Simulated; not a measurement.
ZnCd3S4 (P3m1) at 2 levels of theory

One geometry, relaxed with PBE; plane waves with PAW potentials, scalar-relativistic. No spin polarisation. Gaps are the least over mesh and band path; pressure is positive in compression.

```cif
data_structure
_symmetry_space_group_name_H-M 'P3m1'
_symmetry_Int_Tables_number 156
_cell_length_a 4.1000
_cell_length_b 4.1000
_cell_length_c 13.4840
_cell_angle_alpha 90.000
_cell_angle_beta 90.000
_cell_angle_gamma 120.000
_cell_volume 196.30
loop_
_atom_site_label
_atom_site_type_symbol
_atom_site_symmetry_multiplicity
_atom_site_Wyckoff_symbol
_atom_site_fract_x
_atom_site_fract_y
_atom_site_fract_z
_atom_site_occupancy
Zn1 Zn 1 b 0.33333 0.66667 0.50240 1
Cd1 Cd 1 b 0.33333 0.66667 0.00345 1
Cd2 Cd 1 c 0.66667 0.33333 0.26199 1
Cd3 Cd 1 c 0.66667 0.33333 0.74513 1
S1 S 1 b 0.33333 0.66667 0.19298 1
S2 S 1 b 0.33333 0.66667 0.67710 1
S3 S 1 c 0.66667 0.33333 0.45225 1
S4 S 1 c 0.66667 0.33333 0.93470 1
```

```tsv
level	cutoff (eV)	k mesh	gap (eV)	pressure (GPa)
PBE	420	12×12×2	1.19	0.0
```

Task: What comes out on the same cell with PBEsol?

Result:
```csv
level,cutoff (eV),k mesh,gap (eV),pressure (GPa)
PBEsol,420,12×12×2,1.05,-3.0
```

The cell was found from a structure generator's guess, not taken from experiment.

Wall times with 8 atoms in the input, where recorded: PBE cell relaxation, 22 s; PBE single point, 90 s; PBEsol single point, 91 s. They ran on 4 threads of Arm Neoverse V2. The times give a sense of scale, and aren't a controlled comparison. The hosts were shared, and the program was a development build.
